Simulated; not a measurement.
## Where the states of SbRh lie

```
CELL_PARAMETERS angstrom
0.00000 2.71199 2.71199
2.71199 0.00000 2.71199
2.71199 2.71199 0.00000
ATOMIC_POSITIONS crystal
Rh 0.00000 0.00000 0.00000
Sb 0.50000 0.50000 0.50000
```

The cell was built from the rocksalt type and relaxed in the same program, and has space group Fm-3m; it needn't be a known or the stable phase.

Spin–orbit coupling is left out, though it moves levels of the heavy atoms by tenths of an eV or more.

Method: DFT, PBE, all-electron LAPW, scalar-relativistic.

The runs use a Γ-centred 12×12×12 k mesh, Fermi–Dirac smearing of 0.08 eV, basis error target 0.25 meV/atom, no spin polarisation.

States per eV and cell, averaged over 0.4 eV, from -9.8 to 5.6 eV, with energies (bin centres) from the Fermi level; empty bins are left out. The partial columns, the largest 3 alone, are projections on Löwdin-orthogonalised atomic shells (those that the program's projection atoms carry: the occupied ones and, for some elements, an empty d or f shell; other empty shells have no column), summed over atoms of an element. Weights on diffuse s and p shells depend on that basis and aren't pure angular character.

```tsv
E (eV)	total	Rh 4d	Sb 5p	Sb 5s
-9.7	1.36	0.14	0.06	1.03
-9.3	1.85	0.26	0.03	1.51
-6.1	0.06	0.01	0.03	0.00
-5.7	0.36	0.08	0.21	0.01
-5.3	0.80	0.20	0.46	0.03
-4.9	1.48	0.45	0.84	0.05
-4.5	1.49	0.43	0.94	0.04
-4.1	1.39	0.62	0.72	0.02
-3.7	4.43	2.80	1.55	0.02
-3.3	2.75	1.95	0.74	0.01
-2.9	1.45	1.12	0.31	0.01
-2.5	0.73	0.60	0.12	0.00
-2.1	1.73	1.61	0.09	0.00
-1.7	4.80	4.46	0.23	0.04
-1.3	3.44	3.19	0.17	0.03
-0.9	2.28	1.66	0.39	0.03
-0.5	1.64	0.98	0.42	0.08
-0.1	1.47	0.73	0.44	0.12
0.3	1.41	0.65	0.51	0.11
0.7	1.16	0.47	0.51	0.08
1.1	1.09	0.39	0.55	0.05
1.5	1.05	0.33	0.60	0.04
1.9	1.02	0.28	0.61	0.04
2.3	0.84	0.24	0.48	0.04
2.7	0.76	0.20	0.44	0.03
3.1	0.70	0.17	0.41	0.03
3.5	0.71	0.15	0.38	0.03
3.9	0.67	0.13	0.35	0.03
4.3	0.59	0.11	0.29	0.02
4.7	0.38	0.05	0.13	0.02
5.1	0.38	0.02	0.07	0.02
5.5	0.82	0.03	0.10	0.02
```

(1) Which of the resolved shells contributes most within 0.3 eV of the Fermi level?

(2) Where is the centre of the filled Rh 4d states between -14 eV and the top of the filled states?

## Answers

(1) Rh 4d, with 49 % of all states there; Sb 5p follows with 31 %.

(2) -2.44 eV from the Fermi level.

The run behind this (2 atoms in its input) needed 11 s on one thread (processor not recorded). The program was a development build.
